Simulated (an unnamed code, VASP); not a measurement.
# Two plane-wave programs on Co

INCAR

```
SYSTEM = Co
  ALGO = Normal
  EDIFF = 1E-7
  ENCUT = 520
  GGA = PS
  ISIF = 2
  ISMEAR = -1
  LASPH = .True.
  LCHARG = .False.
  LREAL = .False.
  LWAVE = .False.
  NBANDS = 26
  NELM = 100
  PREC = Accurate
  SIGMA = 0.1
```

Contents of KPOINTS:

```
k-points
0
Gamma
  17 17 5
  0 0 0
```

The input POSCAR:

```
Co
1.0
    2.4462291186      0.0000000000      0.0000000000
   -1.2231145593      2.1184965601      0.0000000000
    0.0000000000      0.0000000000      7.9628537526
Co
4
Direct
    1.0000000000      1.0000000000      1.0000000000
    1.0000000000      1.0000000000      0.5000000000
    0.3333333333      0.6666666667      0.2500000000
    0.6666666667      0.3333333333      0.7500000000
```

Input for the unnamed code:

```yaml
crystal:
  lattice:
    - [2.4462291186, 0.0, 0.0]
    - [-1.2231145593, 2.1184965601, 0.0]
    - [0.0, 0.0, 7.9628537526]
  atoms:
    - { symbol: Co, position: [1.0, 1.0, 1.0] }
    - { symbol: Co, position: [1.0, 1.0, 0.5] }
    - { symbol: Co, position: [0.3333333333, 0.6666666667, 0.25] }
    - { symbol: Co, position: [0.6666666667, 0.3333333333, 0.75] }
hamiltonian:
  xc: pbesol
  pseudopotentials:
    kind: paw
    paw:
      Co: "pseudopotentials/Co.paw"
basis:
  ecutwfc: 420
  fft_grid_basis: typed
kpoints:
  mp_grid: { grid: [17, 17, 5], shift: [0, 0, 0] }
magnetization:
  spin_polarized: false
scf:
  occupations: { method: fermi_dirac, width: 0.1 }
  lower_state_search: "off"
output:
  stress: true
  write_density: true
  write_potential: true
  elf: true
  volumetric_format: npy
```

Alike in both runs: task single point; functional PBEsol; k mesh 17 × 17 × 5; occupations fermi-dirac, width 0.1 eV; no spin polarisation.

|  | VASP | unnamed code |
| --- | --- | --- |
| version | VASP 6.6.1 | unnamed code |
| potentials or method | VASP PAW PBE potentials, release 64 (Co) | plane waves (420 eV) with PAW, scalar-relativistic |
| plane-wave cutoff (eV) | 520 | 420 |
| valence electrons in the cell | 36 | 68 |

The unnamed code gave:

| Item | Value |
| --- | --- |
| pressure (GPa) | -10.2 |
| largest component of the traceless stress (GPa) | 0.06 |

Task: Estimate VASP's values.

Result: Pressure (GPa): -11.0; largest component of the traceless stress (GPa): 0.07.

The two sets of potentials don't hold the same shells in valence. The unnamed code warned: «pseudo_functional_mismatch».

Caveats: the PAW data sets were made with another functional, which shifts forces and pressure a little (VASP); the run has no spin polarisation. Spin polarisation is off, so any magnetic state and its effect on volume and gap are missing.

How long it took:

- unnamed code: 6 s of wall time on 2 threads of an Intel Xeon Platinum 8375C (Ice Lake), started by `dft run input.yaml --threads 2 --pin off --max-ram 5120MiB --backend cpu --events-out ev --progress --plain --runs-dir out`.

Each time is that of a single run on a host shared with other jobs, which can slow it. A run may also have computed things that aren't shown. The unnamed code was a development build. These times show the scale of the cost.
